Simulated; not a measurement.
Structure: Sr3SnO built on the antiperovskite prototype, at its r2SCAN minimum. The symmetry is Pm-3m (No. 221, cubic); conventional cell a = 5.147 Å, 27.27 Å³ an atom. Sn has 12 Sr at 3.64 Å; O has 6 Sr at 2.57 Å; Sr has 2 O at 2.57 Å and 4 Sn at 3.64 Å.

```
CELL_PARAMETERS angstrom
5.14702 0.00000 0.00000
0.00000 5.14702 0.00000
0.00000 0.00000 5.14702
ATOMIC_POSITIONS crystal
Sn 0.00000 0.00000 0.00000
O 0.50000 0.50000 0.50000
Sr 0.50000 0.50000 0.00000
Sr 0.50000 0.00000 0.50000
Sr 0.00000 0.50000 0.50000
```

3 runs of a plane-wave code on this cell differ in the functional (and in the settings that go with it). Levels are in eV from each run's valence top; v1 is the last filled band, c1 the first empty one.

Run A, mean stress 0.0 GPa (compression positive):
```tsv
point	v4	v3	v2	v1	c1	c2
Γ	-3.81	0.00	0.00	0.00	0.05	0.05
X	-3.93	-2.95	-0.89	-0.89	1.32	1.41
M	-4.05	-2.08	-2.08	-1.21	1.94	2.54
```

Run B, mean stress -3.4 GPa (compression positive):
```tsv
point	v4	v3	v2	v1	c1	c2
Γ	-3.67	-0.27	-0.27	0.00	0.00	0.00
X	-3.80	-2.99	-0.92	-0.92	0.89	1.02
M	-3.93	-2.05	-2.05	-1.21	1.38	2.05
```

Run C, mean stress 0.0 GPa (compression positive):
```tsv
point	v4	v3	v2	v1	c1	c2
Γ	-4.43	0.00	0.00	0.00	0.20	0.20
X	-4.55	-3.22	-0.93	-0.93	1.53	1.76
M	-4.67	-2.26	-2.26	-1.25	1.98	2.83
```

**Question.** Match the runs to LDA, r2SCAN, HSE06.

**Answer.** A is r2SCAN, B is LDA, C is HSE06. In order of the gap: LDA none (overlap 0.19), r2SCAN 0.05, HSE06 0.20 eV.

Simulation only: spin-unpolarised, and no claim that this is the phase found in nature.

Spin-orbit coupling is left out, which matters wherever the heavy atoms make up the band edges.

The stress of a hybrid is loosely converged in these runs.

Where bands overlap, v1 and c1 are numbered by the electron count and aren't everywhere filled or empty.

Overlapping bands make a metal at that level, for which these meshes are coarse; small forces, stresses and energy differences are uncertain. A small overlap in a semilocal functional can be an artefact that a hybrid or GW lifts.

The meshes of the hybrids are coarse, so their gaps aren't converged to the digits shown.

Run times: 6 timed runs behind this (inputs of 5 atoms) needed 1.4 to 45 s of wall time each (median 4.9 s), on 4 threads of AMD EPYC 7R43 (Zen 3). Of these: LDA single point, 1.4 s; r2SCAN single point, 4.1 s; r2SCAN relaxation, 5.7 s; HSE06 single point, 45 s. Launch command: `dft run input.yaml --threads 4 --pin off --max-ram 7372MiB --backend cpu --events-out ev --progress --plain --runs-dir out`. Each time covers all that its run computed. The hosts were shared, so the times are rough. The program was a development build.
